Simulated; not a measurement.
# BaBr2 (MoSi2 type): a single-point run

Aim: a sound single-point run of BaBr2 (MoSi2 type). The structure is shown as the input types it.

Method: DFT PBE, scalar-relativistic, plane waves, PAW.

9 further runs of the same task are left out: 2 that didn't finish, 7 set aside as unsound or not needed. Runs told in other sessions of the task aren't counted.

## 1. The starting structure

The structure is tetragonal, space group I4/mmm (No. 139). Conventional cell: a = 4.276 Å, b = 4.276 Å, c = 10.912 Å, α = 90.00°, β = 90.00°, γ = 90.00°. Ba (site symmetry 4/mmm) is surrounded by 10 Br at 3.46 to 3.78 Å. Br (site symmetry 4mm) has 5 Br at 3.35 to 3.69 Å and 5 Ba at 3.46 to 3.78 Å in its first shell of neighbours.

Structure file:

```cif
data_structure
_symmetry_space_group_name_H-M 'I4/mmm'
_symmetry_Int_Tables_number 139
_cell_length_a 4.2755
_cell_length_b 4.2755
_cell_length_c 10.9118
_cell_angle_alpha 90.000
_cell_angle_beta 90.000
_cell_angle_gamma 90.000
_cell_volume 199.47
loop_
_atom_site_label
_atom_site_type_symbol
_atom_site_symmetry_multiplicity
_atom_site_Wyckoff_symbol
_atom_site_fract_x
_atom_site_fract_y
_atom_site_fract_z
_atom_site_occupancy
Ba1 Ba 2 a 0.00000 0.00000 0.00000 1
Br1 Br 4 e 0.00000 0.00000 0.34672 1
```

## 2. Input and run

Input file input.yaml:

```yaml
crystal:
  lattice:
    - [-2.1377739566, 2.1377739566, 5.4558805446]
    - [2.1377739566, -2.1377739566, 5.4558805446]
    - [2.1377739566, 2.1377739566, -5.4558805446]
  atoms:
    - { symbol: Ba, position: [0.0, 0.0, 0.0] }
    - { symbol: Br, position: [0.3467185099, 0.3467185099, 0.0] }
    - { symbol: Br, position: [0.6532814901, 0.6532814901, 0.0] }
basis:
  ecutwfc: 420
  ecutrho_ratio: 4
kpoints:
  mp_grid: { grid: [12, 12, 12] }
hamiltonian:
  xc: pbe
scf:
  occupations: { method: gaussian, width: 0.05 }
  max_iter: 80
output:
  forces: true
  stress: true
magnetization:
  spin_polarized: true
  initial_magnetization: 7
```

The run is started by

```bash
$ dft run input.yaml --threads 2 --pin off --max-ram 2662MiB --backend cpu --events-out ev --progress --plain --runs-dir out
```

Q: Will this input give a usable result? If not, why, and what should change?

This run ends as converged, with warnings (seeded moment not kept). Its log warns: «the starting moments were not kept: the SCF closed with an absolute magnetisation of 4.3e-6 μB, where they sum to 7 μB in size (3 sites) ...»

In the input, magnetization.spin_polarized is true; magnetization.initial_magnetization is 7. A typed moment is only a start; here the run ends at the energy of the run without it (within 1 meV an atom), so the result stands.

No remedy is needed.

Of two timed runs behind this (inputs of 3 atoms), the shorter took 31 s of wall time and the longer 48 s, on 2 threads of Arm Neoverse V2. Of these: PBE single point, 48 s. The hosts were shared, so the times are rough. The program was a development build.
